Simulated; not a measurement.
**Levels of theory for Ba2HfTiO6 (tetragonal BaTiO3 sites, Pmm2)**

All numbers come from a plane-wave code. Note: simulated data, non-magnetic, for a generated structure that need not be the stable one.

The cell is Ba2HfTiO6 on the sites of tetragonal BaTiO3 (relaxed group Pmm2); cell and atoms were relaxed with r2SCAN. It is orthorhombic, Pmm2 (No. 25); conventional cell a = 4.099 Å, b = 8.112 Å, c = 4.158 Å, 13.83 Å³ an atom. Ba has 12 O at 2.82–2.98 Å; Ti has 6 O at 1.82–2.34 Å; O has 2 Ti at 2.06 Å and 4 Ba at 2.82–2.90 Å; O has 1 Ti at 1.96 Å and 1 Hf at 2.11 Å and 4 Ba at 2.86–2.98 Å; O has 2 Ti at 1.82–2.34 Å and 4 Ba at 2.84 Å; Hf has 6 O at 2.05–2.11 Å; O has 2 Hf at 2.05 Å and 4 Ba at 2.92–2.98 Å; O has 2 Hf at 2.07–2.09 Å and 4 Ba at 2.93 Å.

```
CELL_PARAMETERS angstrom
4.09932 0.00000 0.00000
0.00000 8.11165 0.00000
0.00000 0.00000 4.15767
ATOMIC_POSITIONS crystal
Ba 0.50000 0.24187 0.41837
Ti 0.00000 0.00000 0.89324
O 0.50000 0.00000 0.93236
O 0.00000 0.23996 0.93837
O 0.00000 0.00000 0.45645
Ba 0.50000 0.75813 0.41837
Hf 0.00000 0.50000 0.92653
O 0.50000 0.50000 0.92856
O 0.00000 0.76004 0.93837
O 0.00000 0.50000 0.42938
```

Relaxed lattice by functional, symmetry kept:

| functional | k mesh | a (Å) | b (Å) | c (Å) | volume (Å³/atom) |
| --- | --- | --- | --- | --- | --- |
| PBE | 6×4×6 | 4.127 | 8.158 | 4.198 | 14.13 |
| r2SCAN | 6×4×6 | 4.099 | 8.112 | 4.158 | 13.83 |
| PBEsol | 6×4×6 | 4.079 | 8.068 | 4.130 | 13.59 |

On this one geometry the levels give:
```csv
level,k mesh,gap (eV),kind,edges,least direct gap (eV)
PBE,6×4×6,2.48,indirect,U → Y–Γ (0.70),2.76
PBE+SOC,6×4×6,2.48,indirect,U → Y–Γ (0.70),2.70
r2SCAN,6×4×6,2.84,indirect,U → Y–Γ (0.50),3.13
HSE06,4×2×4,3.95,indirect,U → Y–Γ (0.70),4.27
PBE0,4×2×4,4.71,indirect,U → Y–Γ (0.70),5.01
```
PBE: smearing of 0.02 eV; the others have fixed occupations.
Wave cutoffs: 420 eV, 500 eV (r2SCAN).
Points off the special ones are mesh points or PBE's searched band edges, reused at the other levels.

HSE06 gives an indirect gap of 3.95 eV, from U to Y–Γ (0.70 of the way from Y); the least direct gap is 4.27 eV at Γ. Spin-orbit coupling changes the PBE gap by -0.01 eV, to 2.48 eV.

r2SCAN covers 24 % of the step from PBE to HSE06. For gaps to 0.1 eV, spin-orbit coupling (up to 0.06 eV here) is at the margin. Among these functionals the gap stays indirect.

On the PBEsol cell (a = 4.079 Å, b = 8.068 Å, c = 4.130 Å), with PBEsol: One optical level at Γ is imaginary (221i cm⁻¹, printed negative): the cell isn't a minimum and would distort. ε∞: 5.43, 5.42 and 5.09 along x, y and z. Born charges, averaged over directions: Ba +2.78, Ti +5.92, O -3.01 to -2.69, Hf +6.18 e. The program notes that the ground state's band table doesn't vouch for all the bands that the response reads.

Only the levels marked +SOC include spin-orbit coupling.

The meshes of the hybrids are coarse, so their gaps aren't converged to the digits shown.

Cost: 9 timed runs behind this took 23 s to 3.3 min of wall time each (median 89 s), on 2 threads of AMD EPYC 7R13 (Zen 3), plus one NVIDIA H100 GPU for 4 of the runs. Among them: PBE band structure (10 atoms), 34 s on 2 threads; r2SCAN single point (10 atoms), 39 s on 2 threads; HSE06 single point (10 atoms), 89 s on one NVIDIA H100 GPU, with 2 threads; PBEsol phonon run, 90 s on one NVIDIA H100 GPU, with 2 threads; r2SCAN relaxation (10 atoms), 3.2 min on 2 threads; PBE relaxation (10 atoms), 3.3 min on 2 threads. Launch command of the longest: `dft run input.yaml --threads 2 --pin off --max-ram 29491MiB --backend cpu --events-out ev --progress --plain --runs-dir out`. Each time covers all that its run computed. The hosts were shared, so the times are rough. The program was a development build.
